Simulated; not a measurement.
Computed with DFT PBE, scalar-relativistic, plane waves, PAW. All cells share a 420 eV cutoff and Γ-centred k meshes spaced at most about 0.3 Å⁻¹ (about 0.25 or finer for metals, 2π included). No spin polarisation.

These are static total energies at zero pressure.

Two forms of MgTeSe3 were relaxed alike.

A.

```xyz
5
Lattice="5.3415 0.0000 0.0000 0.0000 5.3415 0.0000 0.0000 0.0000 6.3320" Properties=species:S:1:pos:R:3 pbc="T T T"
Mg    2.6708    2.6708    1.9605
Te    0.0000    0.0000    3.2742
Se    2.6708    0.0000    2.2592
Se    0.0000    0.0000    5.6841
Se    0.0000    2.6708    2.2592
```

B.

```xyz
5
Lattice="3.7868 2.1863 3.8063 -3.7868 2.1863 3.8063 0.0000 -4.3726 3.8063" Properties=species:S:1:pos:R:3 pbc="T T T"
Mg    0.0000    0.0000    9.7983
Te    0.0000    0.0000    5.8514
Se    0.0000    2.2126    4.5960
Se    1.9162   -1.1063    4.5960
Se   -1.9162   -1.1063    4.5960
```

Question: Which is lower in energy, and by how much?

Answer: A is lower, by 60 meV/atom. A has space group P4mm (No. 99), 36.1 Å³/atom and no gap on its mesh; B has space group R3m (No. 160), 37.8 Å³/atom and a gap of 0.09 eV. Counting Se atoms around Mg and Te (those within 1.25 times the shortest such distance or 1.15 times the sum of covalent radii, 1.27 where that leaves under three; a plus sign parts nearer from farther groups), A has Mg 4, Te 1+4 and B has Mg 3, Te 3. In A, around Mg lie 4 Se at 2.69 Å; around Te lie 1 Se at 2.41 Å and 4 Se at 2.86 Å; Se on a site of symmetry 2mm is surrounded by 2 Mg at 2.69 Å and 2 Te at 2.86 Å; 1 more site not described. In B, around Mg lie 3 Se at 2.57 Å; Te has 3 Se at 2.54 Å; Se has 1 Te at 2.54 Å and 1 Mg at 2.57 Å. Both come from invented guesses.

Weakly bound directions are ill-defined at this level, which has no dispersion term (P4mm, R3m), and this can change margins and order among such cells. These runs have no spin–orbit coupling, which can matter for Te. Kohn–Sham gaps at this level usually fall short of measured ones. The missing spin–orbit coupling can work the other way here. The zero gap of P4mm may come from the functional, which often closes small gaps. Cells relaxed within their symmetry can be saddle points.
